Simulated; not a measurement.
# AgAu (P4/mmm): notebook

The runs below take AgAu through single point, with PBE.

Program: an electronic-structure code. These are calculated values, not measurements. Logs are shortened: lines on timing, memory, paths and dates and some standing lists are left out, and cuts for length are marked.

**1. The crystal as given**

Symmetry: P4/mmm, No. 123, tetragonal system. The conventional cell has a = 2.918 Å, b = 2.918 Å, c = 4.190 Å, α = 90.00°, β = 90.00°, γ = 90.00°. Ag (site symmetry 4/mmm) has 4 Ag at 2.92 Å and 8 Au at 2.94 Å as nearest neighbours. Au (site symmetry 4/mmm) has 4 Au at 2.92 Å and 8 Ag at 2.94 Å as nearest neighbours.

The cell was built by a generator and needn't be a form met in nature.

**2. Single point, PBE, 16.77 Å³/atom (volume scaled by 0.94)**

input.yaml

```yaml
crystal:
  lattice:
    - [2.8584322652, 0.0, 0.0]
    - [0.0, 2.8584322652, 0.0]
    - [0.0, 0.0, 4.1039955942]
  atoms:
    - { symbol: Ag, position: [0.0, 0.0, 0.0] }
    - { symbol: Au, position: [0.5, 0.5, 0.5] }
kpoints:
  mp_grid: { grid: [9, 9, 6] }
scf:
  occupations: { method: fermi_dirac, width: 0.05 }
hamiltonian:
  xc: pbe
  pseudopotentials: { kind: all_electron, lapw: { basis_error: 0.0005 } }
output:
  forces: true
  stress: true
  eigenvalues: true
```

Potentials or basis: all-electron LAPW, scalar-relativistic.

The run is started by

```
dft run input.yaml --threads 1 --pin off --max-ram 3072MiB --backend cpu --events-out ev --progress --plain --runs-dir out
```

Standard output:

```text
Warning: RAYON_NUM_THREADS=1 ignored (pool sized by the plan → 1); use --threads N
LAPW: plane waves up to 8.448 Å⁻¹, error target 5.0e-4 eV per atom; small_component_spin mean_spin; Ag in spheres of 1.429 Å, 19 of its electrons in bands, Dirac shells []; Au in spheres of 1.429 Å, 43 of its electrons in bands, Dirac shells [] (how accurate: hamiltonian.pseudopotentials.lapw.basis_error, Limitations)
Engine: dft, x86_64-unknown-linux-gnu
Pseudopotentials: kind: all_electron
Pseudopotential: Ag, LAPW, valence charge 19, lapw/all_electron/scalar/gaussian/Ag, Koelling and Harmon's equation, gaussian nucleus
Pseudopotential: Au, LAPW, valence charge 43, lapw/all_electron/scalar/gaussian/Au, Koelling and Harmon's equation, gaussian nucleus
Functional definition: PBE
  parameter kappa = 0.804
  parameter beta = 0.06672455060314922
  exchange = pbe_x(kappa = kappa, mu = beta*pi^2/3)
  correlation = pbe_c(beta = beta)
Crystal: 2 atoms, lattice volume = 33.532 Å³
Basis set: ecut = 271.93860014421375 eV, 343 PW (Γ), exchange–correlation at level 2
Bands: 38, of which v1, the nominal top of the filled ones, is band 31 counted from 1 (30 counted from 0)
Symmetry: 16 space group operations
Space group: P4/mmm (ITA 123), of the structure as read, at distance tolerance 3.2e-5 Å
k-points: 60 of 486
Non-local potential: Ag, projectors of the file, none
Non-local potential: Au, projectors of the file, none
Initial density: superposition of atomic densities (chi_scale 0.1, normalization cell, long waves kept (reshape's long-wave potential 0.00 eV rms))
Initial wavefunctions: plane waves of lowest kinetic energy (no species holds an atomic orbital)
Functional: x = pbe(κ = 0.804, μ = 0.2195149727645171), c = pbe(β = 0.06672455060314922)
iter 1 solved again at ethr=1.75e-4 eV; its pass at ethr=1.00e-1 eV (dr2=1.09e-1 eV) is discarded
SCF iter   1: F=—  HF=-661881.765996 eV  |F-HF|=—  |Δ(HF+E_count)|=         —  Δρ=2.29e-2  dr2=1.09e-1  ethr=1.75e-4  ⟨swp⟩=3.0  Hψ=14978  notcnv=0
preconditioner: auto → Kerker (q_TF=auto, 3.023 Å⁻¹)  [metal: Δε(μ)=0.069 eV  Ē_g=13.976 eV  σ=0.050 eV  W_gap=0.33  n_scr=14 (ndim 8)  ℏωp=30.1 eV  f_vac=0.006  D(μ)=0.82/eV (n_scr^D=2)]
iter 2 solved again at ethr=1.50e-5 eV; its pass at ethr=1.75e-4 eV (dr2=9.28e-3 eV) is discarded
SCF iter   2: F=—  HF=-661881.329554 eV  |F-HF|=—  |Δ(HF+E_count)|=   4.36e-1  Δρ=5.24e-3  dr2=9.29e-3  ethr=1.50e-5  ⟨swp⟩=2.0  Hψ=11624  notcnv=0
preconditioner: auto → none  [insulator: Δε(μ)=0.186 eV  Ē_g=14.513 eV  σ=0.050 eV  W_gap=0.64  n_scr=14 (ndim 8)  ℏωp=30.1 eV  f_vac=0.002  D(μ)=0.56/eV (n_scr^D=2)  ε∞_Penn≈5.3]
SCF iter   3: F=—  HF=-661881.273373 eV  |F-HF|=—  |Δ(HF+E_count)|=   5.62e-2  Δρ=4.83e-3  dr2=5.59e-3  ethr=1.50e-5  ⟨swp⟩=2.1  Hψ=6697  notcnv=0
SCF iter   4: F=—  HF=-661881.271648 eV  |F-HF|=—  |Δ(HF+E_count)|=   1.73e-3  Δρ=1.33e-3  dr2=6.45e-4  ethr=9.02e-6  ⟨swp⟩=2.0  Hψ=6544  notcnv=0
SCF iter   5: F=—  HF=-661881.271620 eV  |F-HF|=—  |Δ(HF+E_count)|=   2.81e-5  Δρ=5.21e-4  dr2=1.97e-4  ethr=1.04e-6  ⟨swp⟩=2.0  Hψ=6554  notcnv=0
SCF iter   6: F=—  HF=-661881.271444 eV  |F-HF|=—  |Δ(HF+E_count)|=   1.76e-4  Δρ=1.50e-4  dr2=6.66e-6  ethr=3.17e-7  ⟨swp⟩=2.0  Hψ=6553  notcnv=0
SCF iter   7: F=—  HF=-661881.271448 eV  |F-HF|=—  |Δ(HF+E_count)|=   3.71e-6  Δρ=3.14e-5  dr2=2.34e-7  ethr=1.07e-8  ⟨swp⟩=2.7  Hψ=6606  notcnv=0
SCF iter   8: F=-661881.271448 eV  HF=-661881.271448 eV  |F-HF|=5.59e-9  |Δ(HF+E_count)|=   3.00e-7  Δρ=3.34e-6  dr2=1.92e-9  ethr=3.78e-10  ⟨swp⟩=3.0  Hψ=6798  notcnv=0
SCF 1 converged in 8 iterations: F = -661881.271448 eV  dr2 = 1.92e-9
SCF converged after 8 iterations
Free energy (F): -661881.271448 eV
Harris-Foulkes:  -661881.271448 eV  (|F-HF|=5.59e-9)
Internal energy: -661881.266546 eV  (E = F + TS)
E sigma→0 (E₀):  -661881.268997 eV
Entropy (-TS):   -0.004903 eV (-2.451 meV/atom)
Fermi energy:    22.490068 eV
--- Per-component energies (eV) ---
  E_band       = -4099.935746
  E_kinetic    = 740772.400351
  E_xc         = -13982.495989
  E_electrostatic = -1388671.170907  (all electrons and nuclei)
  E_smearing   = -0.004903  (= −TS)
  E_closure    = 0.000000  (closes the sum)
  E_atoms      = -661875.247827  (free atoms, spherical and without spin; not in F)
  Σ components = -661881.271448   (vs F -661881.271448, Δ=0.00e0)
  Basis errors (estimates in eV, not in F): energy 1.1e-4 per atom: plane waves 9.2e-5 (4.7e-5 summed), levels above the bands 1.0e-142, relativity 2.3e-8, radial functions 2.0e-5, core shells 6.6e-7; eigenvalues (radial functions only) 4.3e-7; not estimated: angular momenta, meshes, grids; target (lapw.basis_error) 5.0e-4; muffin-tin radii Ag 1.429 Å, Au 1.429 Å
--- Forces (eV/Å), atoms counted from 1 ---
  atom   1  Ag    -0.00000000    -0.00000000     0.00000000
  atom   2  Au     0.00000000     0.00000000     0.00000000
  max |Σ_I F_I| component: 7.40e-32 eV/Å
--- Stress (GPa, compression-positive) ---
        8.340381       0.000000       0.000000
        0.000000       8.340381       0.000000
        0.000000       0.000000       9.049685
  P = ⅓ Tr σ = 8.5768 GPa (85.768 kbar)
--- Band table (eV; the first three rows and the last of 60) ---
  k-point 0: bands = ["-300.3483", "-300.3483", "-300.3456", "-300.3453", "-300.3240", "-83.0546", "-69.5105", "-56.0980", "-56.0934", "-56.0934", "-56.0909", "-56.0831", "-56.0764", "-56.0764", "-34.5087", "-34.4354", "-34.4354", "-32.9748", "-32.9494", "-32.9494", "13.3939", "15.6407", "15.8201", "17.5710", "17.6927", "17.6927", "18.8815", "18.8896", "20.1182", "20.2830", "20.2830", "23.5668", "28.7880", "33.0435", "33.0435", "37.6304", "39.8844", "41.0189"]
  k-point 1: bands = ["-300.3483", "-300.3483", "-300.3456", "-300.3453", "-300.3240", "-83.0546", "-69.5105", "-56.0980", "-56.0934", "-56.0934", "-56.0909", "-56.0831", "-56.0764", "-56.0764", "-34.5076", "-34.4352", "-34.4352", "-32.9766", "-32.9497", "-32.9497", "13.6784", "15.7654", "15.9211", "17.4370", "17.8154", "17.8154", "18.7396", "18.9298", "20.0512", "20.0512", "20.0698", "22.0110", "30.8261", "33.6192", "33.6192", "37.8504", "39.7245", "40.5514"]
  k-point 2: bands = ["-300.3483", "-300.3483", "-300.3456", "-300.3453", "-300.3240", "-83.0546", "-69.5105", "-56.0980", "-56.0934", "-56.0934", "-56.0909", "-56.0831", "-56.0764", "-56.0764", "-34.5053", "-34.4348", "-34.4348", "-32.9802", "-32.9502", "-32.9502", "14.4268", "16.0561", "16.2038", "17.0892", "18.1616", "18.1616", "18.4252", "19.0224", "19.4996", "19.4996", "19.7601", "19.9611", "34.5236", "35.1731", "35.1731", "38.3439", "39.3019", "39.6750"]
  k-point 59: bands = ["-300.3483", "-300.3483", "-300.3456", "-300.3453", "-300.3240", "-83.0456", "-69.4973", "-56.0976", "-56.0940", "-56.0940", "-56.0907", "-56.0832", "-56.0763", "-56.0763", "-34.5490", "-34.5486", "-34.4823", "-33.0366", "-33.0364", "-32.9647", "16.5074", "16.6519", "17.2063", "17.2736", "17.2755", "17.3247", "18.6857", "19.1508", "19.6761", "20.7100", "26.1187", "27.5327", "28.4492", "29.2254", "29.3501", "29.9272", "31.9824", "32.9535"]
```

It took 45 s on 1 thread of Intel Xeon at 2.50GHz (Skylake/Cascade Lake), shared host; peak memory 0.47 GiB.

What came out:

* Free energy: -661881.2714 eV
* Pressure: 8.6 GPa
* Band gap on the k mesh: none (metal or under the smearing width)

**3. Single point, PBE, 17.12 Å³/atom (volume scaled by 0.96)**

Changes to input.yaml since step 2:

```diff
@@ -2,5 +2,5 @@
   lattice:
-    - [2.8584322652, 0.0, 0.0]
-    - [0.0, 2.8584322652, 0.0]
-    - [0.0, 0.0, 4.1039955942]
+    - [2.8785627332, 0.0, 0.0]
+    - [0.0, 2.8785627332, 0.0]
+    - [0.0, 0.0, 4.1328979239]
   atoms:
```

Potentials or basis: all-electron LAPW, scalar-relativistic.

The run is started by

```
dft run input.yaml --threads 1 --pin off --max-ram 3072MiB --backend cpu --events-out ev --progress --plain --runs-dir out
```

Run time: 44 s. Hardware: 1 thread of Intel Xeon at 2.50GHz (Skylake/Cascade Lake), shared host; peak memory 0.47 GiB.

The run converged. Its results:

```
Free energy            : -661881.3023 eV
Pressure               : 5.3 GPa
Band gap on the k mesh : none (metal or under the smearing width)
```

**4. Single point, PBE, 17.48 Å³/atom (volume scaled by 0.98)**

Changes to input.yaml since step 3:

```diff
@@ -2,5 +2,5 @@
   lattice:
-    - [2.8785627332, 0.0, 0.0]
-    - [0.0, 2.8785627332, 0.0]
-    - [0.0, 0.0, 4.1328979239]
+    - [2.8984155173, 0.0, 0.0]
+    - [0.0, 2.8984155173, 0.0]
+    - [0.0, 0.0, 4.1614015689]
   atoms:
```

The run is started by

```
dft run input.yaml --threads 1 --pin off --max-ram 3072MiB --backend cpu --events-out ev --progress --plain --runs-dir out
```

Wall time 42 s (1 thread of Intel Xeon at 2.50GHz (Skylake/Cascade Lake), shared host); peak memory 0.46 GiB.

Results (log left out):

| Property | Result |
| --- | --- |
| Free energy | -661881.3196 eV |
| Pressure | 2.5 GPa |
| Band gap on the k mesh | none (metal or under the smearing width) |

**5. Single point, PBE, 17.84 Å³/atom**

Changes to input.yaml since step 4:

```diff
@@ -2,5 +2,5 @@
   lattice:
-    - [2.8984155173, 0.0, 0.0]
-    - [0.0, 2.8984155173, 0.0]
-    - [0.0, 0.0, 4.1614015689]
+    - [2.918, 0.0, 0.0]
+    - [0.0, 2.918, 0.0]
+    - [0.0, 0.0, 4.18952]
   atoms:
```

The run is started by

```
dft run input.yaml --threads 1 --pin off --max-ram 3072MiB --backend cpu --events-out ev --progress --plain --runs-dir out
```

Wall time 49 s (1 thread of Intel Xeon at 2.50GHz (Skylake/Cascade Lake), shared host); peak memory 0.47 GiB.

It converged, with:

* Free energy: -661881.3251 eV
* Pressure: 0.0 GPa
* Band gap on the k mesh: none (metal or under the smearing width)

**6. Single point, PBE, 18.19 Å³/atom (volume scaled by 1.02)**

Changes to input.yaml since step 5:

```diff
@@ -2,5 +2,5 @@
   lattice:
-    - [2.918, 0.0, 0.0]
-    - [0.0, 2.918, 0.0]
-    - [0.0, 0.0, 4.18952]
+    - [2.9373250665, 0.0, 0.0]
+    - [0.0, 2.9373250665, 0.0]
+    - [0.0, 0.0, 4.2172659742]
   atoms:
```

Potentials or basis: all-electron LAPW, scalar-relativistic.

The run is started by

```
dft run input.yaml --threads 1 --pin off --max-ram 3072MiB --backend cpu --events-out ev --progress --plain --runs-dir out
```

Run time: 49 s. Hardware: 1 thread of Intel Xeon at 2.50GHz (Skylake/Cascade Lake), shared host; peak memory 0.46 GiB.

It converged, with:

```
Free energy            : -661881.3203 eV
Pressure               : -2.1 GPa
Band gap on the k mesh : none (metal or under the smearing width)
```

**7. Single point, PBE, 18.55 Å³/atom (volume scaled by 1.04)**

Changes to input.yaml since step 6:

```diff
@@ -2,5 +2,5 @@
   lattice:
-    - [2.9373250665, 0.0, 0.0]
-    - [0.0, 2.9373250665, 0.0]
-    - [0.0, 0.0, 4.2172659742]
+    - [2.9563991403, 0.0, 0.0]
+    - [0.0, 2.9563991403, 0.0]
+    - [0.0, 0.0, 4.2446515855]
   atoms:
```

The run is started by

```
dft run input.yaml --threads 1 --pin off --max-ram 3072MiB --backend cpu --events-out ev --progress --plain --runs-dir out
```

Run time: 50 s. Hardware: 1 thread of Intel Xeon at 2.50GHz (Skylake/Cascade Lake), shared host; peak memory 0.46 GiB.

It converged, with:

```
Free energy            : -661881.3066 eV
Pressure               : -4.0 GPa
Band gap on the k mesh : none (metal or under the smearing width)
```

**8. Single point, PBE, 18.91 Å³/atom (volume scaled by 1.06)**

Changes to input.yaml since step 7:

```diff
@@ -2,5 +2,5 @@
   lattice:
-    - [2.9563991403, 0.0, 0.0]
-    - [0.0, 2.9563991403, 0.0]
-    - [0.0, 0.0, 4.2446515855]
+    - [2.9752302158, 0.0, 0.0]
+    - [0.0, 2.9752302158, 0.0]
+    - [0.0, 0.0, 4.2716883118]
   atoms:
```

The run is started by

```
dft run input.yaml --threads 1 --pin off --max-ram 3072MiB --backend cpu --events-out ev --progress --plain --runs-dir out
```

Run time: 51 s. Hardware: 1 thread of Intel Xeon at 2.50GHz (Skylake/Cascade Lake), shared host; peak memory 0.46 GiB.

It converged, with:

```yaml
Free_energy: -661881.2851 eV
Pressure: -5.6 GPa
Band_gap_on_the_k_mesh: none (metal or under the smearing width)
```
